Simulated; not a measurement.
Input

```yaml
crystal:
  lattice:
    - [6.2951492531, 0.0, 0.0]
    - [-3.1475746265, 5.4517591738, 0.0]
    - [0.0, 0.0, 3.7699766142]
  atoms:
    - { symbol: Ca, position: [0.0, 1.0, 1.0] }
    - { symbol: Ca, position: [0.3333333333, 0.6666666667, 0.5] }
    - { symbol: Ca, position: [0.6666666667, 0.3333333333, 0.5] }
hamiltonian:
  xc: blyp
  pseudopotentials:
    kind: paw
    paw:
      Ca: "pseudopotentials/Ca.paw"
basis:
  ecutwfc: 420
  fft_grid_basis: typed
kpoints:
  mp_grid: { grid: [8, 8, 11], shift: [0, 0, 0] }
magnetization:
  spin_polarized: false
scf:
  occupations: { method: fermi_dirac, width: 0.1 }
output:
  write_density: true
  write_potential: true
  elf: true
  volumetric_format: npy
```

and its output:

```
Engine: dft, aarch64-unknown-linux-gnu
Pseudopotentials: kind: paw
Pseudopotential: Ca, paw, valence charge 10, recommended cutoff 420 eV (normal) 
Functional definition: BLYP
  parameter beta = 0.0042
  parameter a = 0.04918
  parameter b = 0.132
  parameter c = 0.2533
  parameter d = 0.349
  exchange = b88_x(beta = beta)
  correlation = lyp_c(a = a, b = b, c = c, d = d)
Crystal: 3 atoms, lattice volume = 129.384 Å³
Basis set: ecut = 420 eV, 2557 PW (Γ), exchange–correlation on 90×90×54 points (8 copies of the dense FFT grid, shifted against one another)
Bands: 19, of which v1, the nominal top of the filled ones, is band 15 counted from 1 (14 counted from 0)
Symmetry: 24 space group operations
Space group: P6/mmm (ITA 191), of the structure as read, at distance tolerance 5.1e-5 Å
k-points: 60 of 704
Non-local potential: Ca, projectors of the file, l = 0: 3, l = 1: 2, l = 2: 2
PAW form: soft (Blöchl's): semilocal exchange-correlation on the pseudo side does not see the compensation charge
PAW frozen core: Ca, regenerated for the run's functional, and the local potential with it (the file was generated under x = pbe(κ = 0.804, μ = 0.2195149727645171), c = pbe(β = 0.06672455060314922))
PAW one-centre angular grid: Ca, 110 points (default); XC on 64 Gauss nodes
Initial density: superposition of atomic densities (neutral atoms: chi_scale 0, normalization atom), corrected by the library's trained network
Initial wavefunctions: pseudopotential atomic-orbital guess
Functional: x = b88, c = lyp
SCF iter   1: F=—  HF=-5467.792217 eV  |F-HF|=—  |Δ(HF+E_count)|=         —  Δρ=3.11e-3  dr2=8.80e-3  ethr=1.77e-3  ⟨swp⟩=8.8  Hψ=14334  notcnv=0
automatic band count: the SCF goes on with 23 bands, as 19 were too few: the levels above may hold too much charge
SCF iter   2: F=—  HF=-5467.794030 eV  |F-HF|=—  |Δ(HF+E_count)|=   1.81e-3  Δρ=1.81e-3  dr2=3.98e-3  ethr=2.93e-5  ⟨swp⟩=2.1  Hψ=2310  notcnv=0
SCF iter   3: F=—  HF=-5467.795209 eV  |F-HF|=—  |Δ(HF+E_count)|=   1.18e-3  Δρ=3.73e-4  dr2=2.81e-4  ethr=1.33e-5  ⟨swp⟩=3.0  Hψ=2465  notcnv=0
SCF iter   4: F=—  HF=-5467.795414 eV  |F-HF|=—  |Δ(HF+E_count)|=   2.04e-4  Δρ=8.73e-5  dr2=2.07e-5  ethr=9.38e-7  ⟨swp⟩=2.4  Hψ=1945  notcnv=0
SCF iter   5: F=—  HF=-5467.795431 eV  |F-HF|=—  |Δ(HF+E_count)|=   1.75e-5  Δρ=2.44e-5  dr2=9.37e-7  ethr=6.90e-8  ⟨swp⟩=3.0  Hψ=2372  notcnv=0
SCF iter   6: F=—  HF=-5467.795432 eV  |F-HF|=—  |Δ(HF+E_count)|=   9.62e-7  Δρ=9.41e-6  dr2=1.90e-7  ethr=3.33e-10  ⟨swp⟩=6.0  Hψ=5853  notcnv=0
SCF iter   7: F=-5467.795433 eV  HF=-5467.795433 eV  |F-HF|=6.28e-9  |Δ(HF+E_count)|=   1.98e-7  Δρ=2.24e-6  dr2=1.18e-8  ethr=3.33e-10  ⟨swp⟩=3.2  Hψ=4052  notcnv=0
SCF 1 converged in 7 iterations: F = -5467.795433 eV  dr2 = 1.18e-8
SCF converged after 7 iterations
Free energy (F): -5467.795433 eV
Harris-Foulkes:  -5467.795433 eV  (|F-HF|=6.28e-9)
Internal energy: -5467.633683 eV  (E = F + TS)
E sigma→0 (E₀):  -5467.714558 eV
Entropy (-TS):   -0.161749 eV (-53.916 meV/atom)
Fermi energy:    5.258164 eV
--- Per-component energies (eV) ---
  E_band       = -520.983586
  E_kinetic    = 826.714184
  E_local      = -2577.020190  (includes V_loc(G=0)·N_el)
  E_nonlocal   = 193.728236
  E_hartree    = 865.139487
  E_xc         = -402.430758
  E_vxc        = -500.727843  (∫ρ·V_xc dr)
  E_paw        = -2597.609829  (= ΣΔE_a)
  E_vpaw       = -193.955639  (= ΣTr[D̂ρ^β])
  E_aug_tail   = -0.000017  (compensation charges beyond the density's cutoff)
  E_ewald      = -1776.208102
  E_core_change = 0.053305  (= ΣΔE_core)
  E_smearing   = -0.161749  (= −TS)
  E_closure    = 0.000000  (closes the sum)
  Σ components = -5467.795433   (vs F -5467.795433, Δ=0.00e0)
--- Band table (eV; the first three rows and the last of 60) ---
  k-point 0: bands = ["-36.9313", "-36.9131", "-36.8787", "-18.0340", "-18.0340", "-17.9600", "-17.9600", "-17.9346", "-17.9112", "-17.8961", "-17.8961", "-17.8842", "1.2870", "5.3071", "5.4135", "5.4135", "5.4285", "5.4285", "5.8906", "7.0636", "7.5929", "7.5929", "8.0088"]
  k-point 1: bands = ["-36.9306", "-36.9125", "-36.8782", "-18.0330", "-18.0330", "-17.9580", "-17.9580", "-17.9427", "-17.9191", "-17.8966", "-17.8966", "-17.8928", "1.3880", "5.3866", "5.4236", "5.4236", "5.4346", "5.4346", "6.0329", "7.1363", "7.5364", "7.5364", "7.9735"]
  k-point 2: bands = ["-36.9290", "-36.9110", "-36.8767", "-18.0305", "-18.0305", "-17.9645", "-17.9523", "-17.9523", "-17.9402", "-17.9157", "-17.8981", "-17.8981", "1.6849", "5.4478", "5.4478", "5.4520", "5.4520", "5.5513", "6.4512", "7.3503", "7.4128", "7.4128", "7.7405"]
  k-point 59: bands = ["-36.9160", "-36.9136", "-36.8720", "-18.0470", "-18.0274", "-18.0216", "-17.9876", "-17.9707", "-17.9653", "-17.9137", "-17.9094", "-17.9073", "4.5418", "4.6268", "4.9869", "5.3153", "5.3547", "5.4994", "6.6939", "7.0076", "7.0167", "7.1540", "7.3210"]
```

Launched by

```sh
dft run input.yaml --threads 2 --pin off --max-ram 5120MiB --backend cpu --events-out ev --progress --plain --runs-dir out
```

On 2 threads of Arm Neoverse V1 (shared host) this took about 7 s of wall time and 13 s of CPU time.
